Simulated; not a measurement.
Level of theory: DFT PBE, scalar-relativistic, plane waves, PAW. Settings: cutoff 420 eV, Γ-centred meshes spaced at most about 0.3 Å⁻¹ (2π included), Gaussian smearing. No spin polarisation.

All energies are static (0 K, no zero-point motion).

Two relaxed structures of Sn3GeO4:

A. Space group P4mm (No. 99), tetragonal, a = 3.811 Å, c = 9.898 Å. Sn on its first site is surrounded by 4 O at 2.24 Å; Sn on its second site has 4 O at 2.24 Å; Sn on its third site is surrounded by 4 O at 2.24 Å; Ge is surrounded by 4 O at 2.14 Å; O on its first site has 4 Sn at 2.24 Å and 4 O at 2.69 Å; 1 more site not described.

B. Space group P4mm (No. 99), tetragonal, a = 5.382 Å, c = 4.967 Å. Sn on a site of symmetry 4mm has 4 O at 2.27 Å; Sn on a site of symmetry 2mm is surrounded by 4 O at 2.24 Å; around Ge lie 4 O at 2.11 Å; O is surrounded by 1 Ge at 2.11 Å, 3 Sn at 2.24–2.27 Å and 4 O at 2.64–2.74 Å.

Question: Which placement of the atoms is lower in energy, and by how much?

Answer: B is lower, by 6 meV/atom. The two share one framework of sites and differ in which element sits where. A has space group P4mm (No. 99), 18.0 Å³/atom and a gap of 0.80 eV on its mesh; B has space group P4mm (No. 99), 18.0 Å³/atom and a gap of 0.72 eV. Counting O atoms around Ge and Sn (those within 1.25 times the shortest such distance or 1.15 times the sum of covalent radii, 1.27 where that leaves under three), A and B both have Sn 4, Ge 4. Both come from invented guesses. Shaken at random and relaxed again, B falls into a cell with space group P1 (No. 1), 35 meV/atom lower and the lowest form computed, so it is a saddle point or a shallow minimum.

No dispersion correction is applied, so the spacing and binding between layers, chains or molecules are poorly described (P4mm at 18.0 Å³/atom), and this can change margins and order among such cells. Kohn–Sham gaps at this level usually fall short of measured ones.
